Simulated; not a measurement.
## Vibrational response of CsI

Theory: DFT PBE+D3(BJ), scalar-relativistic, plane waves, PAW. Settings: 420 eV plane-wave cutoff, Γ-centred 6×6×6 mesh, fixed occupations. No spin polarisation. Phonons by linear response, acoustic sum rule imposed.

The cell is fixed (symmetry leaves no force on the atoms) and stands under -0.1 GPa:
```yaml
crystal:
  lattice:
    - [0.00000, 3.87000, 3.87000]
    - [3.87000, 0.00000, 3.87000]
    - [3.87000, 3.87000, 0.00000]
  atoms:
    - { symbol: Cs, position: [0.00000, 0.00000, 0.00000] }
    - { symbol: I, position: [0.50000, 0.50000, 0.50000] }
```

The cell is the ideal cubic rocksalt prototype; this isn't the usual structure of the compound.

Task: Is this structure stable against zone-centre distortions?

Result: Yes, at Γ: no optical mode is imaginary. Strains and other wave vectors aren't tested by this run.

Task: List the optical modes at Γ without the LO field (i marks imaginary ones).

Result:
| frequency (cm⁻¹) | degeneracy | IR intensity of the level ((D/Å)²/amu) |
| --- | --- | --- |
| 61 | 3 | 1.60 |

Cost: 1 run of about 1.2 core-minutes, on Intel Xeon Processor @ 2.50GHz (Skylake/Cascade Lake) (shared hosts).